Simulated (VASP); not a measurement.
## Al: electric field gradients with PBE

Al:

```xyz
2
Lattice="0.0000 3.0031 3.0031 3.0031 0.0000 3.0031 3.0031 3.0031 0.0000" Properties=species:S:1:pos:R:3 pbc="T T T"
Al    0.0000    0.0000    0.0000
Al    1.5015    1.5015    1.5015
```

This isn't the form of Al at room conditions, which is fcc.

The cell isn't the ideal one: volume scaled by 0.98, PAW files.

- Program: VASP 6.6.1
- Task: electric field gradients
- Functional: PBE
- Potentials or basis: VASP PAW PBE potentials, release 64 (Al)
- Cutoff: 520 eV
- k mesh: 9 × 9 × 9
- Occupations: fermi-dirac, width 0.08 eV
- Spin: no spin polarisation
- Dipole correction: no
- Further INCAR settings: ALGO = Normal; EDIFF = 1e-08; NBANDS = 10

```json
{
  "Pressure": "0.8 GPa",
  "Band gap on the k mesh": "none (metal or under the smearing width)"
}
```

Levels at points of the mesh, in eV from the Fermi level:
| k point | band 1 | band 2 | band 3 | band 4 | band 5 | band 6 | band 7 | band 8 |
| --- | --- | --- | --- | --- | --- | --- | --- | --- |
| (0.00, 0.00, 0.00) | -7.95 | 2.13 | 2.13 | 2.13 | 3.98 | 3.98 | 3.98 | 5.37 |

Electric field gradients, principal values (V/Å²):
```
atom    Vxx    Vyy    Vzz
1 Al  0.000  0.000  0.000
2 Al  0.000  0.000  0.000
```

Run time: 9.7 s on 1 thread of Intel(R) Xeon(R) Platinum 8375C CPU @ 2.90GHz (Ice Lake), on a shared host, peak memory 0.17 GiB.
